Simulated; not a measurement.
**Ag(111) with 4 layers of random Ag-Au, 2x2: scattering by chemical disorder**

How strongly does chemical disorder scatter in Ag(111) with 4 layers of random Ag-Au, 2x2?

Calculated with an electronic-structure code; plane-wave DFT, PBE, PAW files; ballistic transport by layer matching (Landauer), zero bias; PAW set soft_1.

**1. Set-up**

The cell holds 40 atoms: 38 Ag and 2 Au. Its edges and angles: a = 5.779 Å, b = 5.779 Å, c = 23.651 Å, α = 93.5°, β = 86.5°, γ = 120.0°. It derives from Ag. Regions: lead, 24 atoms (24 Ag); scattering region, 16 atoms (14 Ag and 2 Au). The structure is stacked along c, and the current runs across the ab planes.

**2. With 4 alloy layers**

In 4 layers a share of 0.125 of the sites is given to Au at random. The layers about the cell's end stay perfect and serve as the lead. Energies from -0.05 to 0.05 eV in steps of 0.05 eV are too few for the program's thermal sum, so it prints no conductance; for a metal the transmission near the Fermi level serves, at a fraction of the cost.

input.yaml reads:

```yaml
crystal:
  lattice:
    - [5.7787594586, 0.0, 0.0]
    - [-2.8893797293, 5.0045524935, 0.0]
    - [1.4446898646, -0.8340920822, 23.5916866996]
  atoms:
    - { symbol: Ag, position: [0.9916666667, 0.0083333333, 0.05] }
    - { symbol: Ag, position: [0.9916666667, 0.5083333333, 0.05] }
    - { symbol: Ag, position: [0.4916666667, 0.0083333333, 0.05] }
    - { symbol: Ag, position: [0.4916666667, 0.5083333333, 0.05] }
    - { symbol: Ag, position: [0.1416666667, 0.3583333333, 0.15] }
    - { symbol: Ag, position: [0.1416666667, 0.8583333333, 0.15] }
    - { symbol: Ag, position: [0.6416666667, 0.3583333333, 0.15] }
    - { symbol: Ag, position: [0.6416666667, 0.8583333333, 0.15] }
    - { symbol: Ag, position: [0.2916666667, 0.2083333333, 0.25] }
    - { symbol: Ag, position: [0.2916666667, 0.7083333333, 0.25] }
    - { symbol: Ag, position: [0.7916666667, 0.2083333333, 0.25] }
    - { symbol: Ag, position: [0.7916666667, 0.7083333333, 0.25] }
    - { symbol: Ag, position: [0.9416666667, 0.0583333333, 0.35] }
    - { symbol: Ag, position: [0.9416666667, 0.5583333333, 0.35] }
    - { symbol: Ag, position: [0.4416666667, 0.0583333333, 0.35] }
    - { symbol: Ag, position: [0.4416666667, 0.5583333333, 0.35] }
    - { symbol: Ag, position: [0.0916666667, 0.4083333333, 0.45] }
    - { symbol: Ag, position: [0.0916666667, 0.9083333333, 0.45] }
    - { symbol: Ag, position: [0.5916666667, 0.4083333333, 0.45] }
    - { symbol: Ag, position: [0.5916666667, 0.9083333333, 0.45] }
    - { symbol: Ag, position: [0.2416666667, 0.2583333333, 0.55] }
    - { symbol: Ag, position: [0.2416666667, 0.7583333333, 0.55] }
    - { symbol: Ag, position: [0.7416666667, 0.2583333333, 0.55] }
    - { symbol: Ag, position: [0.7416666667, 0.7583333333, 0.55] }
    - { symbol: Au, position: [0.8916666667, 0.1083333333, 0.65] }
    - { symbol: Ag, position: [0.8916666667, 0.6083333333, 0.65] }
    - { symbol: Ag, position: [0.3916666667, 0.1083333333, 0.65] }
    - { symbol: Au, position: [0.3916666667, 0.6083333333, 0.65] }
    - { symbol: Ag, position: [0.0416666667, 0.4583333333, 0.75] }
    - { symbol: Ag, position: [0.0416666667, 0.9583333333, 0.75] }
    - { symbol: Ag, position: [0.5416666667, 0.4583333333, 0.75] }
    - { symbol: Ag, position: [0.5416666667, 0.9583333333, 0.75] }
    - { symbol: Ag, position: [0.1916666667, 0.3083333333, 0.85] }
    - { symbol: Ag, position: [0.1916666667, 0.8083333333, 0.85] }
    - { symbol: Ag, position: [0.6916666667, 0.3083333333, 0.85] }
    - { symbol: Ag, position: [0.6916666667, 0.8083333333, 0.85] }
    - { symbol: Ag, position: [0.8416666667, 0.1583333333, 0.95] }
    - { symbol: Ag, position: [0.8416666667, 0.6583333333, 0.95] }
    - { symbol: Ag, position: [0.3416666667, 0.1583333333, 0.95] }
    - { symbol: Ag, position: [0.3416666667, 0.6583333333, 0.95] }
kpoints:
  mp_grid: { grid: [4, 4, 1] }
hamiltonian:
  xc: pbe
  pseudopotentials: { kind: paw, paw: { folder: soft_1 } }
scf:
  occupations: { method: fermi_dirac, width: 0.1 }
output:
  transmission: { leads: [[0, 4]], kmesh: [8, 8], e_range: [-0.05, 0.05], de: 0.05 }
  write_potential: true
  write_density: true
  volumetric_format: npy
```

The run is started by

```console
$ dft run input.yaml --threads 4 --pin off --max-ram 15360MiB --backend cpu --events-out ev --progress --plain --runs-dir out
```

Numbers of over 12 decimals in the logs are rounded to 6 here.

The program printed:

```text
Engine: dft, aarch64-unknown-linux-gnu
Pseudopotentials: kind: paw
Pseudopotential: Ag, paw, valence charge 19, recommended cutoff 420 eV (normal), soft_1/Ag.paw
Pseudopotential: Au, paw, valence charge 19, recommended cutoff 420 eV (normal), soft_1/Au.paw
Functional definition: PBE
  parameter kappa = 0.804
  parameter beta = 0.066725
  exchange = pbe_x(kappa = kappa, mu = beta*pi^2/3)
  correlation = pbe_c(beta = beta)
Crystal: 40 atoms, lattice volume = 682.274 Å³
Basis set: ecut = 420 eV, 13363 PW (Γ)
Bands: 456, of which v1, the nominal top of the filled ones, is band 380 counted from 1 (379 counted from 0)
Symmetry: 8 space group operations
Space group: P2/m (ITA 10), of the structure as read, at distance tolerance 8.8e-5 Å
k-points: 7 of 16
Non-local potential: Ag, projectors of the file, l = 0: 3, l = 1: 2, l = 2: 2, l = 3: 1
Non-local potential: Au, projectors of the file, l = 0: 3, l = 1: 2, l = 2: 2, l = 3: 1
PAW form: soft (Blöchl's): semilocal exchange-correlation on the pseudo side does not see the compensation charge
PAW one-centre angular grid: Ag, 590 points (default); XC on 64 Gauss nodes
PAW one-centre angular grid: Au, 590 points (default); XC on 64 Gauss nodes
Initial density: superposition of atomic densities (chi_scale 0.1, normalization cell, long waves of neutral atoms (reshape's long-wave potential 5.57 eV rms, cloud 2.81 Å wide))
Initial wavefunctions: pseudopotential atomic-orbital guess
Functional: x = pbe(κ = 0.804, μ = 0.219515), c = pbe(β = 0.066725)
SCF iter   1: F=—  HF=-314781.590585 eV  |F-HF|=—  |Δ(HF+E_count)|=         —  Δρ=1.70e-1  dr2=1.16e3  ethr=3.10e-3  ⟨swp⟩=4.0  Hψ=9525  notcnv=0  defer=63
preconditioner: auto → Kerker (q_TF=auto, 2.778 Å⁻¹)  [metal: Δε(μ)=0.023 eV  Ē_g=10.445 eV  σ=0.100 eV  W_gap=0.06  n_scr=260 (ndim 8)  ℏωp=29.8 eV  f_vac=0.000  D(μ)=17.01/eV (n_scr^D=92)]
SCF iter   2: F=—  HF=-314757.155591 eV  |F-HF|=—  |Δ(HF+E_count)|=    2.44e1  Δρ=9.40e-2  dr2=3.71e2  ethr=3.10e-3  ⟨swp⟩=2.0  Hψ=5421  notcnv=0  defer=368
SCF iter   3: F=—  HF=-314747.177690 eV  |F-HF|=—  |Δ(HF+E_count)|=    9.98e0  Δρ=2.31e-2  dr2=2.72e1  ethr=3.10e-3  ⟨swp⟩=2.7  Hψ=7219  notcnv=0  defer=364
SCF iter   4: F=—  HF=-314746.290243 eV  |F-HF|=—  |Δ(HF+E_count)|=   8.87e-1  Δρ=1.38e-2  dr2=1.73e1  ethr=3.10e-3  ⟨swp⟩=1.0  Hψ=3675  notcnv=0  defer=364
SCF iter   5: F=—  HF=-314745.451496 eV  |F-HF|=—  |Δ(HF+E_count)|=   8.39e-1  Δρ=6.87e-3  dr2=5.06e0  ethr=2.27e-3  ⟨swp⟩=2.4  Hψ=2950  notcnv=0  defer=365
SCF iter   6: F=—  HF=-314745.277879 eV  |F-HF|=—  |Δ(HF+E_count)|=   1.74e-1  Δρ=4.19e-3  dr2=1.37e0  ethr=6.66e-4  ⟨swp⟩=1.3  Hψ=3684  notcnv=0  defer=373
SCF iter   7: F=—  HF=-314745.213261 eV  |F-HF|=—  |Δ(HF+E_count)|=   6.46e-2  Δρ=1.82e-3  dr2=1.94e-1  ethr=1.80e-4  ⟨swp⟩=1.4  Hψ=2823  notcnv=0  defer=373
SCF iter   8: F=—  HF=-314745.203767 eV  |F-HF|=—  |Δ(HF+E_count)|=   9.49e-3  Δρ=5.32e-4  dr2=2.09e-2  ethr=2.55e-5  ⟨swp⟩=1.3  Hψ=3433  notcnv=0  defer=373
SCF iter   9: F=—  HF=-314745.202967 eV  |F-HF|=—  |Δ(HF+E_count)|=   7.99e-4  Δρ=1.41e-4  dr2=1.22e-3  ethr=2.75e-6  ⟨swp⟩=2.3  Hψ=3699  notcnv=0  defer=373
SCF iter  10: F=—  HF=-314745.202860 eV  |F-HF|=—  |Δ(HF+E_count)|=   1.07e-4  Δρ=7.41e-5  dr2=3.36e-4  ethr=1.61e-7  ⟨swp⟩=2.0  Hψ=4200  notcnv=0  defer=373
SCF iter  11: F=—  HF=-314745.202766 eV  |F-HF|=—  |Δ(HF+E_count)|=   9.41e-5  Δρ=2.16e-5  dr2=1.54e-5  ethr=4.42e-8  ⟨swp⟩=1.7  Hψ=3286  notcnv=0  defer=373
SCF iter  12: F=—  HF=-314745.201972 eV  |F-HF|=—  |Δ(HF+E_count)|=   7.94e-4  Δρ=5.41e-6  dr2=1.11e-6  ethr=2.03e-9  ⟨swp⟩=2.0  Hψ=3432  notcnv=0  defer=373
SCF iter  13: F=—  HF=-314745.201972 eV  |F-HF|=—  |Δ(HF+E_count)|=   5.37e-8  Δρ=1.92e-6  dr2=1.07e-7  ethr=1.46e-10  ⟨swp⟩=1.6  Hψ=3103  notcnv=0  defer=373
SCF iter  14: F=-314745.201972 eV  HF=-314745.201972 eV  |F-HF|=1.92e-8  |Δ(HF+E_count)|=   8.85e-9  Δρ=8.78e-7  dr2=1.99e-8  ethr=1.32e-11  ⟨swp⟩=9.9  Hψ=12665  notcnv=0
SCF 1 converged in 14 iterations: F = -314745.201972 eV  dr2 = 1.99e-8
  greatest PAW one-centre occupation: 1.001 electrons in one spin orbital (limit 2), on the Ag atom at site 6 (counted from 0), in its partial waves of l = 0
transmission: 63 of 630 steps passed
transmission: 126 of 630 steps passed
[...]
transmission: 630 of 630 steps passed
SCF converged after 14 iterations
Free energy (F): -314745.201972 eV
Harris-Foulkes:  -314745.201972 eV  (|F-HF|=1.92e-8)
Internal energy: -314744.766444 eV  (E = F + TS)
E sigma→0 (E₀):  -314744.984208 eV
Entropy (-TS):   -0.435528 eV (-10.888 meV/atom)
Fermi energy:    17.391662 eV
--- Per-component energies (eV) ---
  E_band       = -9400.215919
  E_kinetic    = 18935.789473
  E_local      = -82598.665255  (includes V_loc(G=0)·N_el)
  E_nonlocal   = 1398.618849
  E_hartree    = 40418.295529
  E_xc         = -6481.844530
  E_vxc        = -8183.175501  (∫ρ·V_xc dr)
  E_paw        = -169764.047864  (= ΣΔE_a)
  E_vpaw       = -19789.399199  (= ΣTr[D̂ρ^β])
  E_aug_tail   = 0.017826  (compensation charges beyond the density's cutoff)
  E_ewald      = -116652.930473
  E_smearing   = -0.435528  (= −TS)
  E_closure    = -0.000000  (closes the sum)
  Σ components = -314745.201972   (vs F -314745.201972, Δ=0.00e0)
--- Band table (eV; the first three rows and the last of 7) ---
  k-point 0: bands = [... 376 lower, 17.5354, 17.8425, 17.8642, 17.9043, 17.9194, 18.1641, 18.2155, 18.3844, ... 72 higher]
  k-point 1: bands = [... 376 lower, 16.9870, 17.0142, 17.1187, 17.2592, 17.2928, 17.4426, 17.6877, 17.8704, ... 72 higher]
  k-point 2: bands = [... 376 lower, 16.9659, 16.9659, 17.1459, 17.1459, 17.4965, 17.4965, 17.7695, 17.7695, ... 72 higher]
  k-point 6: bands = [... 376 lower, 17.0028, 17.0222, 17.0338, 17.1313, 17.7248, 17.7396, 17.7648, 17.7866, ... 72 higher]
--- Transmission ---
  basis      : 253 plane waves across, 30 finite elements along
  points     : 21, standing for a mesh of 8 x 8
  energies   : 3 from -0.050000 to 0.050000 eV about the Fermi level, 0.050000 eV apart; the leads are filled to 0.000000 eV, and channels, transmission and decay are at 0.000000 eV
  crystal 0  : Ag4, at the sites [0, 4], period 2.3592 Å, over 21.23 Å; its Hamiltonian steps by up to 1.7 meV
    offset         : up to 0.0000 Å between an atom of the period and one for which it stands
    channels       : 3.234375e0 a spin
    conductance    : none, the energies end too early or step too widely for 300 K: set another output.transmission.e_range or a lower de, or, where they end at an eighth of basis.ecutwfc, a higher one
  junction   : crystal 0 to crystal 0, 4.02 to 25.25 Å
    transmission   : 3.140182e0 a spin
    conductance    : none, the energies end too early or step too widely for 300 K: set another output.transmission.e_range or a lower de, or, where they end at an eighth of basis.ecutwfc, a higher one
```

It took 5.4 min on 4 threads of Arm Neoverse V1, shared host; peak memory 5.4 GiB.

The column dr2 measures how far the density is from self-consistency, as an energy; F and HF (Harris–Foulkes) agree once it is small.

Numbers from this step:

```
free energy                                    : -314745.2020 eV
energy at zero smearing                        : -314744.9842 eV
Fermi energy                                   : 17.39 eV
cell area                                      : 28.92 Å²
transmission per spin nearest the Fermi level  : 3.140
open channels per spin nearest the Fermi level : 3.234
step of the lead's potential                   : 1.7 meV
```

Per spin. The transmission, zone mean by energy, zero at the Fermi level:

| energy (eV) | transmission, zone mean |
| --- | --- |
| -0.0500 | 3.13 |
| 0.0000 | 3.14 |
| 0.0500 | 3.14 |

Per spin. The open channels, zone mean, lead stays at 3.23 for energy from -0.05 to 0.05 eV.

Transmission over k1 and k2. At 0.0000 eV from the Fermi level.

Ten even steps from '0' (2.76) to '9' (3.91):
```
19119111
11919111
11110111
99900099
11110111
11119191
11119119
91119111
```
Columns: k1 (b1) from -0.5 to 0.375; rows upwards: k2 (b2) from -0.5 to 0.375.

Open channels over k1 and k2. At 0.0000 eV from the Fermi level.

Ten even steps from '_' (3.00) to '@' (4.00):
```
__@@____@@______
____@@__@@______
________________
@@@@@@______@@@@
________________
________@@__@@__
________@@____@@
@@______@@______
```
Columns: k1 (b1) from -0.5 to 0.375; rows upwards: k2 (b2) from -0.5 to 0.375.

Over the solved energies the transmission per spin lies between 3.13 and 3.14, out of 3.23 channels of the lead on average (up to 3.23).

**3. With 8 alloy layers**

In 8 layers a share of 0.125 of the sites is given to Au at random. A fresh draw is used; the growth of the resistance with length is what counts.

System of this step: Ag(111) with 8 layers of random Ag-Au, 2x2. The cell holds 56 atoms: 52 Ag and 4 Au. Its edges and angles: a = 5.779 Å, b = 5.779 Å, c = 33.070 Å, α = 87.5°, β = 92.5°, γ = 120.0°. It derives from Ag. Regions: lead, 24 atoms (24 Ag); scattering region, 32 atoms (28 Ag and 4 Au). The structure is stacked along c, and the current runs across the ab planes.

input.yaml reads:

```yaml
crystal:
  lattice:
    - [5.7787594586, 0.0, 0.0]
    - [-2.8893797293, 5.0045524935, 0.0]
    - [-1.4446898646, 0.8340920822, 33.0283613795]
  atoms:
    - { symbol: Ag, position: [0.005952381, 0.994047619, 0.0357142857] }
    - { symbol: Ag, position: [0.005952381, 0.494047619, 0.0357142857] }
    - { symbol: Ag, position: [0.505952381, 0.994047619, 0.0357142857] }
    - { symbol: Ag, position: [0.505952381, 0.494047619, 0.0357142857] }
    - { symbol: Ag, position: [0.1845238095, 0.3154761905, 0.1071428571] }
    - { symbol: Ag, position: [0.1845238095, 0.8154761905, 0.1071428571] }
    - { symbol: Ag, position: [0.6845238095, 0.3154761905, 0.1071428571] }
    - { symbol: Ag, position: [0.6845238095, 0.8154761905, 0.1071428571] }
    - { symbol: Ag, position: [0.3630952381, 0.1369047619, 0.1785714286] }
    - { symbol: Ag, position: [0.3630952381, 0.6369047619, 0.1785714286] }
    - { symbol: Ag, position: [0.8630952381, 0.1369047619, 0.1785714286] }
    - { symbol: Ag, position: [0.8630952381, 0.6369047619, 0.1785714286] }
    - { symbol: Ag, position: [0.0416666667, 0.9583333333, 0.25] }
    - { symbol: Ag, position: [0.0416666667, 0.4583333333, 0.25] }
    - { symbol: Au, position: [0.5416666667, 0.9583333333, 0.25] }
    - { symbol: Ag, position: [0.5416666667, 0.4583333333, 0.25] }
    - { symbol: Ag, position: [0.2202380952, 0.2797619048, 0.3214285714] }
    - { symbol: Ag, position: [0.2202380952, 0.7797619048, 0.3214285714] }
    - { symbol: Ag, position: [0.7202380952, 0.2797619048, 0.3214285714] }
    - { symbol: Ag, position: [0.7202380952, 0.7797619048, 0.3214285714] }
    - { symbol: Ag, position: [0.3988095238, 0.1011904762, 0.3928571429] }
    - { symbol: Ag, position: [0.3988095238, 0.6011904762, 0.3928571429] }
    - { symbol: Ag, position: [0.8988095238, 0.1011904762, 0.3928571429] }
    - { symbol: Ag, position: [0.8988095238, 0.6011904762, 0.3928571429] }
    - { symbol: Ag, position: [0.0773809524, 0.9226190476, 0.4642857143] }
    - { symbol: Ag, position: [0.0773809524, 0.4226190476, 0.4642857143] }
    - { symbol: Ag, position: [0.5773809524, 0.9226190476, 0.4642857143] }
    - { symbol: Ag, position: [0.5773809524, 0.4226190476, 0.4642857143] }
    - { symbol: Au, position: [0.255952381, 0.244047619, 0.5357142857] }
    - { symbol: Ag, position: [0.255952381, 0.744047619, 0.5357142857] }
    - { symbol: Ag, position: [0.755952381, 0.244047619, 0.5357142857] }
    - { symbol: Ag, position: [0.755952381, 0.744047619, 0.5357142857] }
    - { symbol: Ag, position: [0.4345238095, 0.0654761905, 0.6071428571] }
    - { symbol: Ag, position: [0.4345238095, 0.5654761905, 0.6071428571] }
    - { symbol: Ag, position: [0.9345238095, 0.0654761905, 0.6071428571] }
    - { symbol: Ag, position: [0.9345238095, 0.5654761905, 0.6071428571] }
    - { symbol: Ag, position: [0.1130952381, 0.8869047619, 0.6785714286] }
    - { symbol: Ag, position: [0.1130952381, 0.3869047619, 0.6785714286] }
    - { symbol: Au, position: [0.6130952381, 0.8869047619, 0.6785714286] }
    - { symbol: Ag, position: [0.6130952381, 0.3869047619, 0.6785714286] }
    - { symbol: Ag, position: [0.2916666667, 0.2083333333, 0.75] }
    - { symbol: Ag, position: [0.2916666667, 0.7083333333, 0.75] }
    - { symbol: Ag, position: [0.7916666667, 0.2083333333, 0.75] }
    - { symbol: Au, position: [0.7916666667, 0.7083333333, 0.75] }
    - { symbol: Ag, position: [0.4702380952, 0.0297619048, 0.8214285714] }
    - { symbol: Ag, position: [0.4702380952, 0.5297619048, 0.8214285714] }
    - { symbol: Ag, position: [0.9702380952, 0.0297619048, 0.8214285714] }
    - { symbol: Ag, position: [0.9702380952, 0.5297619048, 0.8214285714] }
    - { symbol: Ag, position: [0.1488095238, 0.8511904762, 0.8928571429] }
    - { symbol: Ag, position: [0.1488095238, 0.3511904762, 0.8928571429] }
    - { symbol: Ag, position: [0.6488095238, 0.8511904762, 0.8928571429] }
    - { symbol: Ag, position: [0.6488095238, 0.3511904762, 0.8928571429] }
    - { symbol: Ag, position: [0.3273809524, 0.1726190476, 0.9642857143] }
    - { symbol: Ag, position: [0.3273809524, 0.6726190476, 0.9642857143] }
    - { symbol: Ag, position: [0.8273809524, 0.1726190476, 0.9642857143] }
    - { symbol: Ag, position: [0.8273809524, 0.6726190476, 0.9642857143] }
kpoints:
  mp_grid: { grid: [4, 4, 1] }
hamiltonian:
  xc: pbe
  pseudopotentials: { kind: paw, paw: { folder: soft_1 } }
scf:
  occupations: { method: fermi_dirac, width: 0.1 }
output:
  transmission: { leads: [[0, 4]], kmesh: [8, 8], e_range: [-0.05, 0.05], de: 0.05 }
  write_potential: true
  write_density: true
  volumetric_format: npy
```

The program printed:

```text
[...]
Crystal: 56 atoms, lattice volume = 955.184 Å³
Basis set: ecut = 420 eV, 18759 PW (Γ)
Bands: 639, of which v1, the nominal top of the filled ones, is band 532 counted from 1 (531 counted from 0)
Symmetry: 2 space group operations
[...]
k-points: 7 of 16 (time reversal used)
[...]
SCF iter   1: F=—  HF=-447366.895959 eV  |F-HF|=—  |Δ(HF+E_count)|=         —  Δρ=1.61e-1  dr2=8.93e2  ethr=3.10e-3  ⟨swp⟩=4.0  Hψ=13350  notcnv=0  defer=85
[...]
SCF iter  14: F=-447316.333544 eV  HF=-447316.333544 eV  |F-HF|=1.71e-8  |Δ(HF+E_count)|=  6.98e-10  Δρ=4.72e-7  dr2=1.90e-8  ethr=9.40e-12  ⟨swp⟩=10.4  Hψ=18944  notcnv=0
SCF 1 converged in 14 iterations: F = -447316.333544 eV  dr2 = 1.90e-8
[...]
transmission: 88 of 861 steps passed
transmission: 174 of 861 steps passed
[...]
transmission: 861 of 861 steps passed
SCF converged after 14 iterations
Free energy (F): -447316.333544 eV
[...]
Internal energy: -447315.701924 eV  (E = F + TS)
E sigma→0 (E₀):  -447316.017734 eV
Entropy (-TS):   -0.631620 eV (-11.279 meV/atom)
Fermi energy:    17.390515 eV
[...]
--- Band table (eV; the first three rows and the last of 7) ---
  k-point 0: bands = [... 528 lower, 17.6340, 17.8745, 17.9209, 18.1115, 18.1241, 18.1299, 18.1672, 18.3063, ... 103 higher]
  k-point 1: bands = [... 528 lower, 17.1878, 17.2216, 17.2661, 17.3003, 17.3620, 17.4607, 17.5551, 17.6352, ... 103 higher]
  k-point 2: bands = [... 528 lower, 17.1273, 17.1446, 17.1945, 17.2363, 17.3091, 17.3406, 17.4417, 17.4938, ... 103 higher]
  k-point 6: bands = [... 528 lower, 17.0373, 17.0901, 17.2891, 17.3048, 17.3275, 17.3596, 17.6352, 17.6692, ... 103 higher]
--- Transmission ---
  basis      : 253 plane waves across, 41 finite elements along
  points     : 21, standing for a mesh of 8 x 8
[...]
channels       : 3.328125e0 a spin
[...]
junction   : crystal 0 to crystal 0, 0.70 to 31.37 Å
    transmission   : 3.126471e0 a spin
[...]
```

Wall time 11 min (4 threads); peak memory 8.2 GiB.

This step gave:

* free energy: -447316.3335 eV
* energy at zero smearing: -447316.0177 eV
* transmission per spin nearest the Fermi level: 3.126
* open channels per spin nearest the Fermi level: 3.328
* step of the lead's potential: 5.9 meV

Per spin. The transmission, zone mean by energy, zero at the Fermi level:

| energy (eV) | transmission, zone mean |
| --- | --- |
| -0.0500 | 3.12 |
| 0.0000 | 3.13 |
| 0.0500 | 3.07 |

Over the solved energies the transmission per spin lies between 3.07 and 3.13, out of 3.30 channels of the lead on average (up to 3.33).

(Continued in part 2 of 2.)

[Logs are printed without paths, hosts, clocks, repeated set-up lines and the standing remarks that a program may print on its own settings, such as how far it seeks lower states.]

[Hosts, paths, dates, database ids (printed as entryN), source tags and the programs' standing remarks are cut or masked in the printed files.]
